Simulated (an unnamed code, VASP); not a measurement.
Hg2HO with different potentials

System: Hg2HO (wurtzite prototype, strained and with displaced atoms), 4 atoms in the cell.

```
O H Hg
1.0
     3.71028    0.03388   -0.11181
    -1.82580    3.22251    0.12326
    -0.18259    0.12700    5.93966
O H Hg
1 1 2
Direct
  0.93671 0.46238 0.28357
  0.26157 0.09620 0.89353
  0.94470 0.43763 0.65172
  0.29792 0.10588 0.14592
```

All runs use PBE with spin–orbit coupling; k-mesh 2×2×1 shifted by (0.5, 0.5, 0) steps; Fermi–Dirac smearing of 0.15 eV. VASP pressures are printed at a fixed basis; the unnamed code's pressures include its basis correction.

The all-electron forces (unnamed-code all-electron LAPW; pressure 5.74 GPa):

```json
{"atom": "O1", "Fx (eV/Å)": "0.494", "Fy (eV/Å)": "-0.453", "Fz (eV/Å)": "0.091"}
{"atom": "H2", "Fx (eV/Å)": "-0.083", "Fy (eV/Å)": "-0.241", "Fz (eV/Å)": "-2.951"}
{"atom": "Hg3", "Fx (eV/Å)": "-0.405", "Fy (eV/Å)": "0.267", "Fz (eV/Å)": "1.179"}
{"atom": "Hg4", "Fx (eV/Å)": "-0.006", "Fy (eV/Å)": "0.427", "Fz (eV/Å)": "1.681"}
```

How far do the runs with frozen-core potentials lie from these?


```csv
run,pressure (GPa),Fz on H2 (eV/Å),rms force difference (meV/Å)
"VASP, O/H/Hg, 520 eV",6.59,-3.163,147.7
"unnamed-code norm-conserving, 1143 eV",5.68,-2.947,4.9
"unnamed code hand-made PAW, 930 eV",5.74,-2.955,2.7
"VASP, O/H/Hg, 680 eV",6.63,-3.160,145.6
```

The k-mesh is coarse, so these values belong to this mesh and can lie far from the converged ones. The elements were drawn onto a prototype; most such cells aren't known phases.

Launch command: `vasp_ncl`.
